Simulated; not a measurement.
BaCu:

```
Ba Cu
1.0
     0.00000    2.98757    2.98757
     2.98757    0.00000    2.98757
     2.98757    2.98757    0.00000
Ba Cu
1 1
Direct
  0.00000 0.00000 0.00000
  0.50000 0.50000 0.50000
```

The cell was built by a generator and needn't be a form met in nature.

Base run:

* Program: an electronic-structure code
* Functional: PBEsol
* Potentials or basis: built-in PAW
* Cutoff: 420 eV (not typed: the program's choice for these potentials)
* k mesh: 8 × 8 × 8
* Occupations: fermi-dirac, width 0.05 eV
* Spin: no spin polarisation

Its results: band gap on the k mesh none (metal or under the smearing width); pressure 7.8 GPa.

Question: The run is repeated on the same cell with these changes: hubbard terms from none to Cu d U = 6 eV; hubbard projectors from none to ortho-atomic (the default). What comes out?

Answer: Band gap on the k mesh none (metal or under the smearing width); pressure 8.6 GPa.

Caveats: the PAW data sets come from PBE, with cores solved anew for the run's functional, which leaves a small shift of forces and pressure; the density of states is complete only up to the lowest level of the last band computed; U without spin polarisation on a metal has little footing (some runs); the U is typed as a test and isn't derived for this compound (some runs).

Cost: of two timed runs behind this (inputs of 2 atoms), the shorter took 2.1 s of wall time and the longer 3.4 s, on 2 threads of Arm Neoverse V1. Launch command: `dft run input.yaml --threads 2 --pin off --max-ram 5632MiB --backend cpu --events-out ev --progress --plain --runs-dir out`. The hosts were shared, and the program was a development build.
